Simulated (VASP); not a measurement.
# SnS₂: layer in an electric field

SnS₂, sheet, 6 atoms in the cell. PBEsol; PAW potentials S, Sn_d (PBE set).

Vacuum (Å): 24; k-point spacing in the plane (1/Å): 0.16; In-plane mesh in multiples of three: yes; Starting cell: layer relaxed first with the same functional; Layers: 2; Field step (eV/Å): 0.02.

## Input

INCAR.step1:
```
SYSTEM = SnS2
  PREC = Accurate
  ENCUT = 470
  EDIFF = 1E-8
  ISMEAR = 0
  SIGMA = 0.02
  LREAL = .FALSE.
  LASPH = .TRUE.
  ALGO = Normal
  NELM = 150
  LWAVE = .FALSE.
  LCHARG = .FALSE.
  GGA = PS
  KPAR = 4
  LDIPOL = .TRUE.
  IDIPOL = 3
  DIPOL = 0.5 0.5 0.5
  AMIN = 0.01
  EFIELD = -0.02
```

INCAR.step2, as INCAR.step1 but for:
```
- EFIELD = -0.02
```

INCAR.step3 changes the same tag again: EFIELD = 0.02.

KPOINTS:
```
Automatic mesh
0
Gamma
  15 15 1
  0 0 0
```

POSCAR:
```
SnS2
1.0
    3.6457273017      0.0000000000      0.0000000000
   -1.8228636508      3.1572924585      0.0000000000
    0.0000000000      0.0000000000     32.8828246199
S Sn
4 2
Direct
    0.0000000000      0.0000000000      0.3649321534
    0.3333333334      0.6666666666      0.4546088967
    0.3333333333      0.6666666667      0.5453911033
    0.6666666667      1.3333333333      0.6350678466
    0.6666666667      0.3333333333      0.4097705308
    1.0000000000      1.0000000000      0.5902294807
```

Commands (each step's output is kept before the next begins):
```
cat potpaw_PBE.64/S/POTCAR potpaw_PBE.64/Sn_d/POTCAR > POTCAR
cp INCAR.step1 INCAR
mpirun -np 4 vasp_std > vasp.out
rm WAVECAR CHG
cp INCAR.step2 INCAR
mpirun -np 4 vasp_std > vasp.out
rm WAVECAR CHG
cp INCAR.step3 INCAR
mpirun -np 4 vasp_std > vasp.out
```

## Result

- Polarisability along the normal (Å³ per cell): 9.05
- 4 pi alpha over area (Å): 9.88

Field series:

| EFIELD (eV/Å) | dipole along z (e Å, as printed) | gap on the mesh (eV) |
|---|---|---|
| -0.020 | -0.0126 | 1.153 |
| 0.000 | 0.0000 | 1.153 |
| 0.020 | 0.0126 | 1.153 |

Limits: The ions are held, so this is the electronic part of the response; the two layers are stacked at a typed spacing and shift, which needn't be a natural stacking, and only the single layer was relaxed.

VASP 6.6.1 took 1337 s on 4 cores (Intel Xeon Platinum 8259CL @ 2.50GHz (Skylake/Cascade Lake)), a shared host.
